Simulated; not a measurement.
Computed with an electronic-structure code, DFT PBE+D3(BJ), scalar-relativistic, plane waves, PAW. Settings: cutoff 420 eV, Γ-centred meshes spaced at most about 0.3 Å⁻¹, and about 0.25 Å⁻¹ or finer for metals (2π included), Gaussian smearing. No spin polarisation in the final relaxations.

Each of these unrelaxed guesses is relaxed in cell and atoms within its symmetry. A guess keeps its type if space group and coordination stay and the shape of the cell changes little (axis ratios within about 15 %, angles within 6°); the volume may change.

1. SnF2

```
Sn F
1.0
     2.96995    0.00000    0.00000
    -1.48498    2.57205    0.00000
     0.00000    0.00000   13.14985
Sn F
2 4
Direct
  0.66667 0.33333 0.75000
  0.33333 0.66667 0.25000
  0.66667 0.33333 0.90418
  0.66667 0.33333 0.59582
  0.33333 0.66667 0.09582
  0.33333 0.66667 0.40418
```

2. TeO2

```
Te O
1.0
     3.14141    0.00000    0.00000
    -1.57070    2.72054    0.00000
     0.00000    0.00000    8.99780
Te O
2 4
Direct
  0.33333 0.66667 0.10496
  0.66667 0.33333 0.60496
  0.66667 0.33333 0.20993
  0.00000 0.00000 0.00000
  0.33333 0.66667 0.70993
  0.00000 0.00000 0.50000
```

3. VF2 (collinear spin from parallel moments)

```
V F
1.0
     3.18209    0.00000    0.00000
    -1.59105    2.75577    0.00000
     0.00000    0.00000    6.86457
V F
1 2
Cartesian
  0.0000 0.0000 3.4323
  0.0000 0.0000 5.6046
  0.0000 0.0000 1.2600
```

Problem. Which keep their type?

Solution. Guesses 1 and 3 keep their type.

```tsv
guess	kept	start group	end group	V start (Å³/atom)	V end	b/a and c/a, end over start	nearest neighbours start	nearest neighbours end
1	yes	P6_3/mmc	P6_3/mmc	16.7	18.9	1.00, 0.88	F 1, Sn 2	F 1, Sn 2
2	no	P6_3mc	P6_3mc	12.8	13.8	1.00, 0.63	O 3, Te 6	O 1/3, Te 4
3	yes	P6/mmm	P6/mmm	20.1	15.0	1.00, 1.03	F 1, V 2	F 1, V 2
```

Neighbours count within 15 % of an atom's shortest distance; end groups are read at 0.02 Å (0.05 Å in metals).

Spin–orbit coupling, which can matter for Te, is left out. In VF2 P6/mmm an odd number of electrons in the primitive cell allows no gap without spin; a larger cell or a magnetic state could open one. No Hubbard U is applied to the 3d shell of V. Trial moments died out on the coarse mesh in VF2 P6/mmm; another magnetic start might hold. Cells relaxed within their symmetry can be saddle points.

In counts of neighbours, a slash parts the counts of unlike sites.

Wall-clock times, where recorded: PBE+D3(BJ) single point (3 atoms), 4.3 s; PBE+D3(BJ) cell relaxation (3 runs, 3 to 6 atoms), 22 to 80 s each. They ran on one thread of Arm Neoverse V1 or Arm Neoverse V2. Launch command: `dft run input.yaml --threads 1 --pin off --max-ram 2048MiB --backend cpu --events-out ev --progress --plain --runs-dir out`. The times give a sense of scale, and aren't a controlled comparison. The hosts were shared, and the program was a development build.
